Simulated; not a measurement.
**MoF3, trifluoride type: from the start to rest**

The start is MoF3, trifluoride type, a known structure type filled with other elements, at an estimated volume. Where does it settle when we relax cell and atoms, and what is it like there?

Method: DFT, PBE, with U_eff = 3.09 eV on Mo d, collinear spin, plane waves, PAW.

## (1) Geometry

The structure is cubic, space group Pm-3m (No. 221). The conventional cell has a = 4.015 Å, b = 4.015 Å, c = 4.015 Å, α = 90.00°, β = 90.00°, γ = 90.00°. Mo (site symmetry m-3m) has 6 F at 2.01 Å as nearest neighbours. F (site symmetry 4/mmm) has 2 Mo at 2.01 Å as nearest neighbours.

In its conventional cell, by symmetry (the run takes the cell typed in the input):

```cif
data_structure
_symmetry_space_group_name_H-M 'Pm-3m'
_symmetry_Int_Tables_number 221
_cell_length_a 4.0150
_cell_length_b 4.0150
_cell_length_c 4.0150
_cell_angle_alpha 90.000
_cell_angle_beta 90.000
_cell_angle_gamma 90.000
_cell_volume 64.72
loop_
_atom_site_label
_atom_site_type_symbol
_atom_site_symmetry_multiplicity
_atom_site_Wyckoff_symbol
_atom_site_fract_x
_atom_site_fract_y
_atom_site_fract_z
_atom_site_occupancy
Mo1 Mo 1 a 0.00000 0.00000 0.00000 1
F1 F 3 d 0.50000 0.00000 0.00000 1
```

The first density is read from a saved solution for the starting cell.

## (2) The walk to rest

File input.yaml:

```yaml
crystal:
  lattice:
    - [4.01501382, 0.0, 0.0]
    - [0.0, 4.01501382, 0.0]
    - [0.0, 0.0, 4.01501382]
  atoms:
    - { symbol: Mo, position: [0.0, 0.0, 0.0], spin: 3.0 }
    - { symbol: F, position: [0.5, 0.0, 0.0] }
    - { symbol: F, position: [0.0, 0.5, 0.0] }
    - { symbol: F, position: [0.0, 0.0, 0.5] }
kpoints:
  mp_grid: { grid: [6, 6, 6], shift: [0, 0, 0] }
magnetization:
  spin_polarized: true
scf:
  occupations: { method: fermi_dirac, width: 0.0395 }
  lower_state_search: "off"
hamiltonian:
  pseudopotentials: { kind: paw }
  xc: pbe
  hubbard:
    projectors: all-electron-ortho-atomic
    sites: [{ species: Mo, l: d, u_eff: 3.09 }]
basis:
  ecutwfc: 420
  fft_grid_basis: typed
relax:
  max_steps: 80
  cell: { p_target: 0.0 }
  f_tol: 0.03
output:
  forces: true
  stress: true
  eigenvalues: true
  bader: true
  populations: true
  elf: true
  write_potential: true
  volumetric_format: npy
  dos:
    e_range: [-12, 8]
    de: 0.05
    projected: { site_lists: { F: [F], Mo: [Mo] } }
  write_density: true
checkpoint:
  read: saved_state
```

Started as:

```bash
$ dft run input.yaml --threads 2 --pin off --max-ram 4096MiB --backend cpu --events-out ev --progress --plain --runs-dir out
```

Log (excerpt; [...] marks lines left out):

```text
Warning: checkpoint.read: basis.xc_grid differs: saved 1, current 2 (points along each axis for each point of the dense box; where the key is left out runs that use forces, runs that use the stress, dielectric runs by a finite field, finite-displacement phonons, runs of [...]
Warning: RAYON_NUM_THREADS=2 ignored (pool sized by the plan → 2); use --threads N
Mo: projections on atomic orbitals take those of the free atom [Ar 3d10] 4s2 4p6 4d5 5s1, of charge +0.00 (hamiltonian.pseudopotentials.projection_atoms); the dataset's partial waves leave at most 6.0e-6 of an orbital's norm unspanned inside its sphere
F: projections on atomic orbitals take those of the free atom [He] 2s2 2p5, of charge +0.00 (hamiltonian.pseudopotentials.projection_atoms); the dataset's partial waves leave at most 1.6e-8 of an orbital's norm unspanned inside its sphere
[...]
Pseudopotentials: kind: paw
Pseudopotential: Mo, paw, valence charge 14, recommended cutoff 420 eV (normal), Mo.paw
Pseudopotential: F, paw, valence charge 7, recommended cutoff 420 eV (normal), F.paw
Functional definition: PBE
[...]
Crystal: 4 atoms, lattice volume = 64.723 Å³
Basis set: ecut = 420 eV, 1309 PW (Γ), exchange–correlation on 54×54×54 points (8 copies of the dense FFT grid, shifted against one another)
Bands: 23, of which v1, the nominal top of the filled ones, is band 18 counted from 1 (17 counted from 0)
Symmetry: 48 space group operations
Space group: Pm-3m (ITA 221), of the structure as read, at distance tolerance 4.0e-5 Å
Magnetic group: BNS 221.92 (UNI 1594), of the structure as read, at distance tolerance 4.0e-5 Å
k-points: 20 of 216
[...]
Starting moments: Σ|m| = 3 μB on 1 of 4 sites; this step starts from the density that it was given
[...]
SCF iter   1: F=—  HF=-7379.513754 eV  |F-HF|=—  |Δ(HF+E_count)|=         —  Δρ=1.04e-2 (↑1.04e-2 ↓4.53e-3)  dr2=7.92e-3  dr2_m=8.54e-3  M=3.000 μB ∫|m|=3.031 μB  β_m=0.30  ethr=2.26e-5  ⟨swp⟩=2.0  Hψ=5678  notcnv=0
[...]
spin=Collinear: Resta preconditioning applied to the charge; magnetization (m = ρ↑ − ρ↓) channel mixes plain (no charge-response kernel on spin).
[...]
spin-set hold released at iteration 5 (site moments contracting): the magnetisation degrees of freedom join the quasi-Newton model from the next iteration; the mixer history was flushed
[...]
relax step   1: F+E_penalty+E_count = -7379.68612274 eV  Δ(F+E_penalty+E_count) = +0.000e0 eV  max|allowed force component| = 1.052e-29 eV/Å  Δτ_max = 0.0000 Å  P = +11.855 GPa  Ω = 64.723 Å³  (8 SCF iters, dr2 threshold 1.00e-7 eV, accepted)
[...]
relax step   3: F+E_penalty+E_count = -7379.87796055 eV  Δ(F+E_penalty+E_count) = -9.795e-4 eV  max|allowed force component| = 7.133e-30 eV/Å  Δτ_max = 0.0000 Å  P = +0.133 GPa  Ω = 70.753 Å³  energy of the carried Pulay correction = -1.940e-2 eV  (6 SCF iters, dr2 threshold 4.00e-7 eV, accepted)
[...]
relax step   4: F+E_penalty+E_count = -7379.87774242 eV  Δ(F+E_penalty+E_count) = +2.181e-4 eV  max|allowed force component| = 5.631e-30 eV/Å  Δτ_max = 0.0000 Å  P = +0.001 GPa  Ω = 70.835 Å³  energy of the carried Pulay correction = -1.965e-2 eV  (5 SCF iters, dr2 threshold 4.39e-8 eV, accepted)
[...]
SCF iter   1: F=—  HF=-7379.912722 eV  |F-HF|=—  |Δ(HF+E_count)|=         —  Δρ=6.54e-4 (↑6.54e-4 ↓6.13e-4)  dr2=1.69e-4  dr2_m=3.15e-6  M=3.000 μB ∫|m|=3.041 μB  β_m=0.30  ethr=6.39e-7  ⟨swp⟩=3.0  Hψ=6592  notcnv=0
```

(Continued in part 2 of 2.)

The run behind this (4 atoms in its input) needed 33 s on 2 threads of Arm Neoverse V1, with a peak memory of 0.38 GiB. The host was shared with other jobs. The program was a development build.
